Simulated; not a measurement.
**Relaxing tin (bcc)**

Method: DFT, LDA (PW92), plane waves (420 eV) with PAW, scalar-relativistic. The PAW files were generated under PBE, with cores re-solved for the functional.

k-point mesh 12×12×12, Fermi-Dirac smearing 0.1 eV, no spin polarisation. Cell and atoms relax.

Starting structure:

```
CELL_PARAMETERS angstrom
-1.91373 1.91373 1.91373
1.91373 -1.91373 1.91373
1.91373 1.91373 -1.91373
ATOMIC_POSITIONS crystal
Sn 0.00000 0.00000 0.00000
```

The pressure at the start is -4.6 GPa. By how much does the volume change?

From 28.03 to 25.42 Å³ per atom, -9.3 %. The final cell has a = 3.704 Å.

How much energy does the relaxation gain?

41.7 meV per atom.

Time and hardware: the run behind this took 2.7 s of wall time on 2 threads of Arm Neoverse V2. The host was shared, and the program was a development build.
